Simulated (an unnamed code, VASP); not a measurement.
**Pt in VASP and in the unnamed code**

INCAR

```
PREC = Accurate
ENCUT = 600
EDIFF = 1E-6
ISMEAR = -1
SIGMA = 0.1
LREAL = False
LASPH = True
NELM = 80
ALGO = Normal
ISIF = 3
LWAVE = False
LCHARG = False
GGA = B5
ALDAX = 1.0
AGGAX = 1.0
AGGAC = 1.0
ALDAC = 0.0
IBRION = 2
NSW = 80
EDIFFG = -0.01
```

File KPOINTS:

```
regular mesh
0
Gamma
  12 12 12
```

The input POSCAR:

```
Pt
1.0
    2.5356188197      0.0000000000      0.0000000000
    0.0000000000      2.5356188197      0.0000000000
    0.0000000000      0.0000000000      2.5356188197
Pt
1
Direct
    0.0000000000      0.0000000000      0.0000000000
```

Input for the unnamed code:

```yaml
crystal:
  lattice:
    - [2.5356188197, 0.0, 0.0]
    - [0.0, 2.5356188197, 0.0]
    - [0.0, 0.0, 2.5356188197]
  atoms:
    - { symbol: Pt, position: [0.0, 0.0, 0.0] }
hamiltonian:
  xc: blyp
  pseudopotentials:
    kind: paw
    paw:
      Pt: "pseudopotentials/Pt.paw"
basis:
  ecutwfc: 420
  fft_grid_basis: typed
kpoints:
  mp_grid: { grid: [12, 12, 12], shift: [0, 0, 0] }
magnetization:
  spin_polarized: false
scf:
  occupations: { method: fermi_dirac, width: 0.1 }
relax:
  max_steps: 60
  f_tol: 0.01
  cell: {}
output:
  write_density: true
  write_potential: true
  elf: true
  volumetric_format: npy
```

The cell was built by a generator and needn't be a form met in nature.

Alike in both runs: task relaxation of cell and atoms; functional BLYP; k mesh 12 × 12 × 12; occupations fermi-dirac, width 0.1 eV; no spin polarisation.

```csv
,VASP,unnamed code
version,VASP 6.6.1,unnamed code
potentials or method,"VASP PAW PBE potentials, release 64 (Pt)","plane waves (420 eV) with PAW, scalar-relativistic"
plane-wave cutoff (eV),600,420
valence electrons in the cell,10,18
```

```tsv
	VASP	unnamed code	unnamed code less VASP
relaxed volume (Å³/atom)	19.30	19.21	-0.095
relaxed cell length with the largest relative difference (Å)	2.682	2.678	-0.0044
energy change over the relaxation (meV/atom)	-315	-295	+19.7
```

The two sets of potentials don't hold the same shells in valence.

Caveats: the volume moved by over 15 % (VASP); the PAW data sets were made with another functional, which shifts forces and pressure a little (VASP). The runs have no spin-orbit coupling, so splittings on Pt are missing.

Run times:

|  | VASP | unnamed code |
| --- | --- | --- |
| wall time | not given | 28 s |
| run on | 1 core | 2 threads |
| processor | Intel Xeon Platinum 8259CL (Skylake/Cascade Lake) | Intel Xeon Platinum 8488C (Sapphire Rapids) |
| launch command | `mpirun -np 1 vasp_std > vasp.out` | not recorded |

Each time is that of a single run on a shared host, so it is rough. The unnamed code's time covers its whole relaxation, of 7 steps. The unnamed code was a development build.
